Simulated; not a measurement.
## CsCl-type ZrRu

Method: PBE, scalar-relativistic; no spin polarisation; PAW, 420 eV, 10×10×10 k-mesh, Gaussian smearing of 0.05 eV. The datasets are the program's generated set soft_2.

```
CELL_PARAMETERS angstrom
3.27038 0.00000 0.00000
0.00000 3.27038 0.00000
0.00000 0.00000 3.27038
ATOMIC_POSITIONS crystal
Zr 0.00000 0.00000 0.00000
Ru 0.50000 0.50000 0.50000
```

The start was a prototype's sites filled with these elements; the Crystallography Open Database holds the compound in this structure.

Path: Γ–X–M–Γ–R–X | R–M, with Γ = (0.000, 0.000, 0.000), X = (0.000, 0.500, 0.000), M = (0.500, 0.500, 0.000), R = (0.500, 0.500, 0.500) in reciprocal vectors of the calculation's cell.

**Question.** Is it a metal or an insulator, and if it has a gap, where are the band edges on this path?

**Answer.** A metal: bands cross the Fermi level.

Levels between -3 and 5 eV from the Fermi level at the path's named points:
| point | below E_F (eV) | above E_F (eV) |
| --- | --- | --- |
| Γ | -1.62 -1.62 -1.62 | 1.74 1.74 4.72 4.72 4.72 |
| X | -1.68 -1.68 -1.05 -0.93 | 1.07 1.07 1.15 3.35 |
| M | 0.00 | 0.58 1.54 1.54 2.38 4.81 4.81 4.95 |
| R | -2.69 -2.69 -2.69 -1.89 -1.89 -1.89 | 0.07 0.07 |

The PBE single point behind this (2 atoms in its input) took 8.4 s of wall time on 2 threads of Arm Neoverse V1, with a peak memory of 0.34 GiB. Command: `dft run input.yaml --threads 2 --pin off --max-ram 2662MiB --backend cpu --events-out ev --progress --plain --runs-dir out`. The host was shared, and the program was a development build.
